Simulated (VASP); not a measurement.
# GaN, band structure: which settings are enough?

GaN, P6_3mc (no. 186), 4 atoms in the cell. PBE; PAW potentials Ga_d, N (PBE set). VASP 6.6.1.

Wanted: band energies at the path's corners within 0.1 eV; smallest gap over path and mesh within 0.05 eV.

What the run is for: bands; Route: KPOINTS_OPT.

Caution: the series after EDIFF ran at its loose choice, so their scatter is partly unfinished convergence.

Band energies at the path's corners: the two highest filled and two next bands alone, counted from the valence top.

POSCAR:
```
GaN
1.0
    3.1800000000      0.0000000000      0.0000000000
   -1.5900000000      2.7539607840      0.0000000000
    0.0000000000      0.0000000000      5.1660000000
Ga N
2 2
Direct
    0.6666666667      0.3333333333      0.5000000000
    0.3333333333      0.6666666667      0.0000000000
    0.6666666667      0.3333333333      0.8750000000
    0.3333333333      0.6666666667      0.3750000000
```

The series start from Plane-wave cutoff (eV): 460; k-point mesh: 7 × 7 × 4; Electronic threshold (eV): 1e-6; Precision mode (PREC): Accurate; Bands in all (NBANDS): 32; Aspherical gradient terms in the spheres (LASPH): yes. Each series keeps the choices made before it, and each single choice may use up half of a tolerance.

## Plane-wave cutoff (eV)

| Plane-wave cutoff (eV) | Band energies at the path's corners, largest deviation (eV) | Smallest gap over path and mesh (eV) | Time (s) |
|---|---|---|---|
| 320 | 0.08 | 1.893 | 102 |
| 400 | 0.01 | 1.963 | 120 |
| 460 | 0.00 | 1.973 | 113 |
| 520 | 0.00 | 1.972 | 128 |
| 640 (reference) | 0.00 | 1.973 | 237 |

Chosen: 400, the loosest value from which every tighter one stays within half of the tolerance.

## k-point mesh

| k-point mesh | Band energies at the path's corners, largest deviation (eV) | Smallest gap over path and mesh (eV) | Time (s) |
|---|---|---|---|
| 3 × 3 × 2 | 0.07 | 1.929 | 84 |
| 4 × 4 × 2 | 0.02 | 1.953 | 86 |
| 4 × 4 × 3 | 0.02 | 1.952 | 80 |
| 5 × 5 × 3 | 0.01 | 1.959 | 82 |
| 7 × 7 × 4 | 0.00 | 1.963 | 120 |
| 8 × 8 × 5 | 0.00 | 1.963 | 143 |
| 10 × 10 × 6 (reference) | 0.00 | 1.963 | 166 |

Chosen: 4 × 4 × 2.

## Electronic threshold (eV)

| Electronic threshold (eV) | Band energies at the path's corners, largest deviation (eV) | Smallest gap over path and mesh (eV) | Time (s) |
|---|---|---|---|
| 0.001 | 0.01 | 1.948 | 43 |
| 0.0001 | 0.00 | 1.950 | 42 |
| 1e-5 | 0.00 | 1.952 | 42 |
| 1e-6 | 0.00 | 1.953 | 49 |
| 1e-7 (reference) | 0.00 | 1.954 | 61 |

Chosen: 0.001.

## Precision mode (PREC)

| Precision mode (PREC) | Band energies at the path's corners, largest deviation (eV) | Smallest gap over path and mesh (eV) | Time (s) |
|---|---|---|---|
| SingleN | 0.01 | 1.954 | 25 |
| Normal | 0.00 | 1.949 | 25 |
| Accurate (reference) | 0.00 | 1.948 | 43 |

Chosen: SingleN.

## Bands in all (NBANDS)

| Bands in all (NBANDS) | Band energies at the path's corners, largest deviation (eV) | Smallest gap over path and mesh (eV) | Time (s) |
|---|---|---|---|
| 20 | 0.07 | 1.942 | 16 |
| 21 | 0.01 | 1.942 | 17 |
| 22 | 0.01 | 1.951 | 18 |
| 24 | 0.00 | 1.944 | 18 |
| 32 | 0.00 | 1.954 | 25 |
| 42 (reference) | 0.00 | 1.956 | 30 |

Chosen: 21.

All of these runs have EDIFF = 0.001, as chosen above, so part of the differences may be unfinished self-consistency or another electronic state.

## Aspherical gradient terms in the spheres (LASPH)

| Aspherical gradient terms in the spheres (LASPH) | Band energies at the path's corners, largest deviation (eV) | Smallest gap over path and mesh (eV) | Time (s) |
|---|---|---|---|
| no | 0.01 | 1.940 | 12 |
| yes (reference) | 0.00 | 1.942 | 17 |

Chosen: no.

## All choices together

| Input | Band energies at the path's corners, largest deviation (eV) | Smallest gap over path and mesh (eV) | Time (s) |
|---|---|---|---|
| the program's defaults (naive) | 0.02 | 1.955 | 47 |
| chosen settings | 0.03 | 1.940 | 12 |
| reference settings throughout | 0.00 | 1.973 | 818 |

The tolerance is met.

## The input

INCAR:
```
GGA      = PE             # functional
ISMEAR   = 0              # smearing method
SIGMA    = 0.03           # smearing width, eV
LWAVE    = F              # write WAVECAR
LCHARG   = F              # write CHGCAR
NBANDS   = 21             # bands
PREC     = SingleN        # precision mode
LASPH    = F              # aspherical terms in the spheres
LREAL    = F              # projectors in reciprocal space
ALGO     = Normal         # electronic algorithm
EDIFF    = 0.001          # SCF threshold, eV
NELM     = 120            # most SCF steps
GGA_COMPAT= F            
ENCUT    = 400            # plane-wave cutoff, eV
EFERMI   = MIDGAP        
```

KPOINTS:
```
Automatic mesh
0
Gamma
  4 4 2
  0 0 0
```

KPOINTS_OPT:
```
path GMKGALHA,LM,KH
5
line-mode
reciprocal
 0.0000000000  0.0000000000  0.0000000000  G
 0.5000000000  0.0000000000  0.0000000000  M

 0.5000000000  0.0000000000  0.0000000000  M
 0.3333333333  0.3333333333  0.0000000000  K

 0.3333333333  0.3333333333  0.0000000000  K
 0.0000000000  0.0000000000  0.0000000000  G

 0.0000000000  0.0000000000  0.0000000000  G
 0.0000000000  0.0000000000  0.5000000000  A

 0.0000000000  0.0000000000  0.5000000000  A
 0.5000000000  0.0000000000  0.5000000000  L

 0.5000000000  0.0000000000  0.5000000000  L
 0.3333333333  0.3333333333  0.5000000000  H

 0.3333333333  0.3333333333  0.5000000000  H
 0.0000000000  0.0000000000  0.5000000000  A

 0.5000000000  0.0000000000  0.5000000000  L
 0.5000000000  0.0000000000  0.0000000000  M

 0.3333333333  0.3333333333  0.0000000000  K
 0.3333333333  0.3333333333  0.5000000000  H
```

Commands:
```
cat potpaw_PBE.64/Ga_d/POTCAR potpaw_PBE.64/N/POTCAR > POTCAR
mpirun -np 1 vasp_std > vasp.out
```

The naive input happens to agree within the tolerance here, in 47 s.

Limits: PBE gaps are mostly well below measured ones; 5 points a segment give these numbers, but are too few to draw the bands.

The chosen input took VASP 6.6.1 12 s on 1 core (Intel Xeon Platinum 8259CL @ 2.50GHz (Skylake/Cascade Lake)), a shared host.

## An input that fails: one k point for a small cell

It runs to its end, but against the unchanged starting input it is off by 1.76 eV in the band energies at the path's corners, 0.790 eV in the smallest gap over path and mesh.

k mesh: 7 × 7 × 4 becomes 1 × 1 × 1.

Changes against the starting input:
```
- NELM = 120
+ NELM = 62
```
